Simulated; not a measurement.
An ordered 8-atom cell of Al₄As₃N on the zincblende lattice (P-4m2), relaxed with r2SCAN. It is tetragonal, P-4m2 (No. 115); conventional cell a = 3.802 Å, c = 10.454 Å, 18.89 Å³ an atom. Around N lie 4 Al at 2.06 Å; around Al lie 2 N at 2.06 Å and 2 As at 2.41 Å; around As lie 4 Al at 2.40–2.41 Å; around Al lie 4 As at 2.40–2.41 Å; around As lie 4 Al at 2.41 Å.

The questions ask for values computed with an electronic-structure code on this geometry. Note: simulated data, non-magnetic, for a generated structure that need not be the stable one.

Task: Is there a gap with PBE, and of what kind?

Result: With PBE the gap is 0.68 eV and direct, at Γ.

Task: Estimate the gap with PBE+SOC on 6×6×4.

Result: PBE+SOC gives a direct gap of 0.58 eV at Γ. The gap differs by -0.10 eV from PBE's.

Task: What does r2SCAN give for the gap (6×6×4 mesh)?

Result: With r2SCAN the gap is 1.10 eV and direct, at Γ. The gap differs by +0.42 eV from PBE's.

Task: How does the gap change from PBE to HSE06 (4×4×2)?

Result: HSE06 gives a direct gap of 1.39 eV at Γ. The gap differs by +0.71 eV from PBE's.

Task: Estimate the gap with PBE0 on 4×4×2.

Result: With PBE0 the gap is 2.06 eV and direct, at Γ. The gap differs by +1.38 eV from PBE's.

Task: What do these levels agree on?

Result: r2SCAN covers 59 % of the step from PBE to HSE06. Spin-orbit coupling moves the least or the direct gap by up to 0.09 eV, so it is at the margin where a tenth of an eV counts. All these functionals give a gap of the same kind, direct.

Only the levels marked +SOC include spin-orbit coupling.

The meshes of the hybrids are coarse, so their gaps aren't converged to the digits shown.

Cost: 7 timed runs behind this (inputs of 8 atoms) took 10 to 38 s of wall time each (median 28 s), on 2 threads of AMD EPYC 7R13 (Zen 3), plus one NVIDIA H100 GPU for 3 of the runs. Among them: PBE band structure, 14 s on 2 threads; HSE06 single point, 28 s on one NVIDIA H100 GPU, with 2 threads; PBE relaxation, 35 s on 2 threads; r2SCAN relaxation, 38 s on 2 threads. Each time covers all that its run computed. The hosts were shared, so the times are rough. The program was a development build.
